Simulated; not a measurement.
Two free-standing sheets computed with a plane-wave code: PdTe2 (1T monolayer, relaxed with r2SCAN, a = 3.988 Å); SnCl2 (2H monolayer, relaxed with r2SCAN, a = 4.038 Å). These are one-electron levels of isolated sheets against the vacuum level; interface dipoles and quasiparticle corrections are left out. All cells are spin-unpolarised, without nuclear motion, and some may be hypothetical.

| level | PdTe2 valence top (eV) | PdTe2 conduction bottom (eV) | SnCl2 valence top (eV) | SnCl2 conduction bottom (eV) |
| --- | --- | --- | --- | --- |
| r2SCAN | -4.77 | -4.44 | -7.39 | -4.43 |
| HSE06 | -4.85 | -4.36 | -7.80 | -4.29 |
| PBE0 | -5.14 | -4.13 | -8.18 | -3.96 |

Task: Work out the band offsets of the pair with HSE06.

Result: Valence offset: -4.85 − (-7.80) = 2.95 eV, with PdTe2 on top. Conduction offset: |-4.36 − (-4.29)| = 0.07 eV, with PdTe2 lower.

Task: Which type of alignment is that, and where do carriers collect?

Result: Type I: both edges of PdTe2 lie inside the gap of SnCl2, so electrons and holes collect in PdTe2. One offset is under 0.1 eV, so the type isn't safe. All levels in the table give this type.

Task: What is the lattice mismatch?

Result: (4.038 − 3.988)/3.988 = +1.3 %, small enough for a commensurate stack with little strain.

Task: Do the edges of PdTe2 straddle the water redox levels at pH 0, −4.44 and −5.67 eV?

Result: The conduction bottom, -4.36 eV, lies 0.08 eV above H⁺/H₂, and the valence top, -4.85 eV, 0.82 eV above O₂/H₂O: no.

Spin-orbit coupling is left out, which matters wherever the heavy atoms make up the band edges.

Where an edge lies off the special points, it is a point of the mesh or the k point where a search put PBE's edge or least direct gap, reused for the other functionals, whose own edges may lie a little apart.

The meshes of the hybrids are coarse, so their gaps aren't converged to the digits shown.

For some runs the program warns that the potential is rough where the density is thin, which bears on empty states near the vacuum.

Run times: 12 timed runs behind this (inputs of 3 atoms) needed 9.5 to 77 s of wall time each (median 25 s), on 2 threads of AMD EPYC 7R13 (Zen 3), plus one NVIDIA H100 GPU for 8 of the runs. Of these: PBE band structure (2 runs), 9.5 to 11 s each on 2 threads; r2SCAN relaxation (2 runs), 12 to 49 s each on one NVIDIA H100 GPU, with 2 threads; PBE relaxation (2 runs), 17 to 51 s each on one NVIDIA H100 GPU, with 2 threads; HSE06 single point (2 runs), 44 to 68 s each on one NVIDIA H100 GPU, with 2 threads. This isn't a like-for-like benchmark. The hosts were shared, and the program was a development build.
